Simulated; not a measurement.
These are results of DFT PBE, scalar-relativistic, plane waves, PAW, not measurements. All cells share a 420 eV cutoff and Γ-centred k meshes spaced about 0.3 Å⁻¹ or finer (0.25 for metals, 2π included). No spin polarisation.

Relaxed structures of GeMo3Pt, with energies over the first row. Coordination counts Mo or Pt atoms around Ge (for each partner element, those within 1.25 times its shortest distance or 1.15 times the sum of covalent radii, where it is the nearest in units of that sum or under 1.3; a plus sign parts groups by distance over the sum of covalent radii).

| # | form | sites | V (Å³/atom) | coordination | ΔE (meV/atom) |
| --- | --- | --- | --- | --- | --- |
| 1 | P6_3/mmc | Ge 2a; Mo 6h; Pt 2d | 16.9 | Ge 6 | 0 |
| 2 | P4mm | Ge 1a; Mo 2c, 1b; Pt 1b | 18.4 | Ge 8 | 16 |

A further structure, relaxed alike:

Space group R-3c:H (No. 167). a = 7.794 Å, b = 7.794 Å, c = 9.267 Å, α = 90.00°, β = 90.00°, γ = 120.00°
| atom | site | symmetry | x | y | z |
| --- | --- | --- | --- | --- | --- |
| Ge | 6a | 32 | 0.0000 | 0.0000 | 0.2500 |
| Mo | 18e | .2 | 0.3321 | 0.3333 | 0.5833 |
| Pt | 6b | -3. | 0.0000 | 0.0000 | 0.0000 |

Question: Where does it fall in the ranking, and at what energy?

Answer: It is the highest, 49 meV/atom above row 1, with space group R-3c (No. 167) and 16.3 Å³/atom. Counting Mo or Pt atoms around Ge, this cell has Ge 5+6 and row 1 has Ge 6. Row 1 holds Ge–Ge chains (shortest 2.46 Å); in this cell the shortest Ge–Ge distance is 4.63 Å. Ge is surrounded by 2 Pt at 2.32 Å, 3 Mo at 2.61 Å and 6 Mo at 3.02 Å; Mo is surrounded by 1 Ge at 2.61 Å, 2 Pt at 2.71 Å, 2 Ge at 3.02 Å and 8 Mo at 3.02–3.09 Å; Pt is surrounded by 2 Ge at 2.32 Å and 6 Mo at 2.71 Å.

Even the lowest cell shown lies +0.36 eV/atom against the elements' standard structures at this level. For metals, differences of a few meV/atom aren't resolved. These runs have no spin–orbit coupling, which can matter for Pt. Trial moments fell under 0.15 μB along the way in P6_3/mmc, P4mm and R-3c; another start might hold them. With atoms moved at random, row 1 (by 107 meV/atom) fell into a lower structure. Row 2 and the further cell had no clear such test and can be saddle points. Some types were kept out of the candidates beforehand, so the set may lack a known form.

Wall time of the runs, where recorded: PBE single point (3 runs, 5 to 10 atoms), 42 to 60 s each on one thread; PBE cell relaxation (3 runs, 5 to 10 atoms), 2.1 to 3.4 min each on one thread; PBE phonon run, 12 min on 3 threads. They ran on Intel Xeon at 2.7 GHz. Launch command of the longest: `dft run input.yaml --threads 3 --pin off --max-ram 7680MiB --backend cpu --events-out ev --progress --plain --runs-dir out`. This isn't a like-for-like benchmark. The hosts were shared, so the times are rough. The program was a development build.
